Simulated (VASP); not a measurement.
# ZnSnN2 (Pmc2_1) in VASP: single point with r2SCAN

Aim: the single point of ZnSnN2 with r2SCAN.

Everything below comes from runs of VASP 6.6.1. Logs are shortened: lines on timing, memory, paths and dates and some standing lists are left out, and cuts for length are marked.

### 1 Starting point

It takes space group Pmc2_1 (No. 26, orthorhombic). Conventional cell: a = 3.409 Å, b = 5.892 Å, c = 5.541 Å, α = 90.00°, β = 90.00°, γ = 90.00°. Zn (site symmetry m) is surrounded by 4 N at 2.06 to 2.08 Å. Sn (site symmetry m) is surrounded by 4 N at 2.09 to 2.10 Å. N (site symmetry m) has 2 Zn at 2.06 to 2.08 Å and 2 Sn at 2.09 Å as nearest neighbours. Around N (site symmetry m) lie 2 Zn at 2.07 Å and 2 Sn at 2.10 Å.

The cell was built by a generator and needn't be a form met in nature.

### 2 Single point, r2SCAN

INCAR reads:

```
SYSTEM = ZnSnN2
  ALGO = Normal
  EDIFF = 1E-6
  ENCUT = 520
  ISIF = 2
  ISMEAR = 0
  KPAR = 4
  LASPH = .TRUE.
  LCHARG = .FALSE.
  LMIXTAU = .TRUE.
  LREAL = .FALSE.
  LWAVE = .FALSE.
  METAGGA = R2SCAN
  NBANDS = 46
  NELM = 150
  PREC = Accurate
  SIGMA = 0.1
```

KPOINTS reads:

```
k-points
0
G
  8 6 6
  0 0 0
```

POSCAR reads:

```
ZnSnN2
1.0
    3.4090800000      0.0000000000      0.0000000000
    0.0000000000      5.8915800000      0.0000000000
    0.0000000000      0.0000000000      5.5414200000
Zn Sn N
2 2 4
Direct
    0.0000000000      0.1679380000      0.4986160000
    0.0000000000      0.8320620000      0.9986160000
    0.5000000000      0.3286100000      0.9999220000
    0.5000000000      0.6713900000      0.4999220000
    0.0000000000      0.1611040000      0.8732090000
    0.5000000000      0.3337580000      0.3784300000
    0.5000000000      0.6662420000      0.8784300000
    0.0000000000      0.8388960000      0.3732090000
```

Potentials or basis: VASP PAW PBE potentials, release 64 (Zn, Sn_d, N).

Run with:

```
$ cat potpaw_PBE.64/Zn/POTCAR potpaw_PBE.64/Sn_d/POTCAR potpaw_PBE.64/N/POTCAR > POTCAR
$ mpirun -np 4 vasp_std > vasp.out
```

OUTCAR:

```text
SYSTEM = ZnSnN2
   EDIFF = 1E-6
   ENCUT = 520
   ISIF = 2
   ISMEAR = 0
   LASPH = .TRUE.
   LREAL = .FALSE.
   METAGGA = R2SCAN
   NELM = 150
   PREC = Accurate

 ion  position               nearest neighbor table
   1  0.000  0.168  0.499-   8 2.06   6 2.07   6 2.07   5 2.08   3 3.38   3 3.38   4 3.39   4 3.39
                             3 3.39   3 3.39
   2  0.000  0.832  0.999-   5 2.06   7 2.07   7 2.07   8 2.08   4 3.38   4 3.38   3 3.39   3 3.39
                             4 3.39   4 3.39
   3  0.500  0.329  1.000-   5 2.09   5 2.09   6 2.10   7 2.10   1 3.38   1 3.38   2 3.39   2 3.39
                             1 3.39   1 3.39   4 3.43   4 3.43
   4  0.500  0.671  0.500-   8 2.09   8 2.09   7 2.10   6 2.10   2 3.38   2 3.38   1 3.39   1 3.39
                             2 3.39   2 3.39   3 3.43   3 3.43
   5  0.000  0.161  0.873-   2 2.06   1 2.08   3 2.09   3 2.09
   6  0.500  0.334  0.378-   1 2.07   1 2.07   3 2.10   4 2.10
   7  0.500  0.666  0.878-   2 2.07   2 2.07   4 2.10   3 2.10
   8  0.000  0.839  0.373-   1 2.06   2 2.08   4 2.09   4 2.09

  LATTYP: Found a simple orthorhombic cell.
 ALAT       =     3.4090800000
 B/A-ratio  =     1.6254884016
 C/A-ratio  =     1.7282023302

  Lattice vectors:

 A1 = (  -3.4090800000,   0.0000000000,   0.0000000000)
 A2 = (   0.0000000000,   0.0000000000,   5.5414200000)
 A3 = (   0.0000000000,   5.8915800000,   0.0000000000)

Analysis of symmetry for initial positions (statically):
=====================================================================
 Subroutine PRICEL returns:
 Original cell was already a primitive cell.

 Routine SETGRP: Setting up the symmetry group for a
 simple orthorhombic supercell.

 Subroutine GETGRP returns: Found  4 space group operations
 (whereof  2 operations were pure point group operations)
 out of a pool of  8 trial point group operations.

The static configuration has the point symmetry C_1h.
 The point group associated with its full space group is C_2v.

Analysis of symmetry for dynamics (positions and initial velocities):
=====================================================================
 Subroutine PRICEL returns:
 Original cell was already a primitive cell.

 Routine SETGRP: Setting up the symmetry group for a
 simple orthorhombic supercell.

 Subroutine GETGRP returns: Found  4 space group operations
 (whereof  2 operations were pure point group operations)
 out of a pool of  8 trial point group operations.

The dynamic configuration has the point symmetry C_1h.
 The point group associated with its full space group is C_2v.

 Subroutine INISYM returns: Found  4 space group operations
[... 119 lines left out ...]
   PSTRESS=    0.0 pullay stress
   NELECT =      72.0000    total number of electrons
   NUPDOWN=      -1.0000    fix difference up-down
   EMIN   =  10.00;   EMAX   =-10.00  energy-range for DOS
   EFERMI =   0.00;   METHOD = LEGACY
   ISMEAR =     0;   SIGMA  =   0.10  broadening in eV -4-tet -1-fermi 0-gaus
   EFERMI_NEDOS =   21; number of points for ismear=-14 and -15
   IALGO  =     38    algorithm
   IMIX   =      4    mixing-type and parameters
     AMIX     =   0.40;   BMIX     =  1.00
     AMIX_MAG =   1.60;   BMIX_MAG =  1.00
  volume/ion in A,a.u.               =      13.91        93.89
  Fermi-wavevector in a.u.,A,eV,Ry     =   1.415867  2.675600 27.275301  2.004678
  Thomas-Fermi vector in A             =   2.537260
   LORBIT       =      0    0 simple, 1 ext, 2 COOP (PROOUT), +10 PAW based schemes
   METAGGA = R2SCAN    functional components
   LHFCALC =     F    Hartree Fock is set to
   AEXX    =    0.0000 exact exchange contribution
   IVDW    =     0    specifies the selected vdW correction
   LEPSILON=     F    determine dielectric tensor
   LRPA    =     F    only Hartree local field effects (RPA)
 non-spin polarized calculation
 Gauss-broadening in eV      SIGMA  =   0.10
  energy-cutoff  :      520.00
  volume of cell :      111.30
 maximum number of plane-waves:      3020
 NGX is ok and might be reduce to    28
   NGX = 13   NGY = 21   NGZ = 21

 number of electron      72.0000002 magnetization

 Free energy of the ion-electron system (eV)
  ---------------------------------------------------
  ext. energy  EPLUGINS =         0.00000000
  ---------------------------------------------------
  free energy    TOTEN  =      -104.65766743 eV

  energy without entropy =     -104.65764695  energy(sigma->0) =     -104.65765719

 E-fermi :   5.0454     XC(G=0): -11.6916

 val. band max:        4.8584401837   @ k =   0.0000   0.0000   0.0000
 cond. band min:       5.2193096151   @ k =   0.0000   0.0000   0.0000
 fundamental gap:      0.3608694314
 Fermi energy:         5.0454417657

 k-point     1 :       0.0000    0.0000    0.0000
  band No.  band energies     occupation
      1     -16.8458      2.00000
      2     -16.8073      2.00000
      3     -16.7467      2.00000
      4     -16.5876      2.00000
      5     -16.5866      2.00000
      6     -16.5838      2.00000
[... 1165 lines left out ...]
     45      13.2322      0.00000
     46      13.4062      0.00000

 [... further k-points ...]

------------------------ aborting loop because EDIFF is reached ----------------------------------------

  FORCE on cell =-STRESS in cart. coord.  units (eV):
  Direction    XX          YY          ZZ          XY          YZ          ZX
  --------------------------------------------------------------------------------------
  -------------------------------------------------------------------------------------
  Total       -3.3341423     -3.3239819     -3.4360974      0.0000000      0.0000000      0.0000000
  in kB      -47.9959590    -47.8496978    -49.4636320      0.0000000      0.0000000      0.0000000
  external PRESSURE =     -48.4364296 kB  Pullay stress =       0.0000000 kB

 VOLUME and BASIS-vectors are now :
 -----------------------------------------------------------------------------
  energy-cutoff  :      520.00
  volume of cell :      111.30
      direct lattice vectors                 reciprocal lattice vectors
     3.409080000  0.000000000  0.000000000     0.293334272  0.000000000  0.000000000
     0.000000000  5.891580000  0.000000000     0.000000000  0.169733756  0.000000000
     0.000000000  0.000000000  5.541420000     0.000000000  0.000000000  0.180459160

 POSITION                                       TOTAL-FORCE (eV/Angst)
 -----------------------------------------------------------------------------------
      0.00000      0.98942      2.76304         0.000000     -0.012121     -0.007150
      0.00000      4.90216      5.53375         0.000000      0.012121     -0.007150
      1.70454      1.93603      5.54099         0.000000     -0.034564     -0.010552
      1.70454      3.95555      2.77028         0.000000      0.034564     -0.010552
      0.00000      0.94916      4.83882         0.000000      0.112400      0.081517
      1.70454      1.96636      2.09704         0.000000      0.104535     -0.063815
      1.70454      3.92522      4.86775         0.000000     -0.104535     -0.063815
      0.00000      4.94242      2.06811         0.000000     -0.112400      0.081517
 -----------------------------------------------------------------------------------
    total drift:                                0.000000      0.000000     -0.022428

  FREE ENERGIE OF THE ION-ELECTRON SYSTEM (eV)
  ---------------------------------------------------
  free  energy   TOTEN  =      -104.6576674260 eV

  energy  without entropy=     -104.6576469518  energy(sigma->0) =     -104.65765719
```

Run time: 6.8 min. Hardware: 4 MPI ranks of Intel Xeon Platinum 8488C (Sapphire Rapids), shared host; peak memory 0.48 GiB.

What came out:

| Item | Value |
| --- | --- |
| Free energy | -104.6577 eV |
| Pressure | -4.8 GPa |
| Largest force | 0.139 eV/Å |
| Band gap on the k mesh | 0.36 eV, direct |

Forces in eV/Å, atoms in the order of the input:
```
Zn   0.000 -0.012 -0.007
Zn   0.000  0.012 -0.007
Sn   0.000 -0.035 -0.011
Sn   0.000  0.035 -0.011
N    0.000  0.112  0.082
N    0.000  0.105 -0.064
N    0.000 -0.105 -0.064
N    0.000 -0.112  0.082
```

Stress tensor (GPa, compression positive):
```
-4.80  0.00  0.00
 0.00 -4.78  0.00
 0.00  0.00 -4.95
```

Levels at points of the mesh, in eV from the valence-band top:
```csv
k point,band 32,band 33,band 34,band 35,band 36,band 37,band 38,band 39,band 40,band 41
"(0.00, 0.00, 0.00)",-0.95,-0.44,-0.10,-0.03,0.00,0.36,2.87,4.68,5.07,5.54
"(0.50, 0.00, 0.00)",-3.35,-2.22,-2.11,-1.59,-1.29,4.32,5.18,5.39,5.88,5.92
"(0.00, 0.50, 0.00)",-2.11,-0.82,-0.60,-0.48,-0.26,2.57,2.88,5.05,5.58,6.03
"(0.50, 0.50, 0.00)",-2.29,-2.20,-1.55,-1.30,-0.68,3.62,4.42,4.84,5.01,5.75
"(0.00, 0.00, 0.50)",-1.82,-0.47,-0.47,-0.38,-0.38,2.62,2.62,3.89,3.89,7.45
"(0.50, 0.00, 0.50)",-2.79,-2.11,-2.11,-1.10,-1.10,4.52,4.52,5.20,5.20,6.53
"(0.00, 0.50, 0.50)",-1.92,-1.61,-1.61,-0.71,-0.71,3.45,3.45,4.39,4.39,7.04
"(0.50, 0.50, 0.50)",-1.96,-1.61,-1.61,-1.20,-1.20,3.47,3.47,4.05,4.05,6.27
```

Caveat: the PAW data sets were made with another functional, which shifts forces and pressure a little; spin-orbit coupling is left out, which moves the levels of the heavy elements. r2SCAN opens gaps a little over a GGA but as a rule still falls short of measured ones.
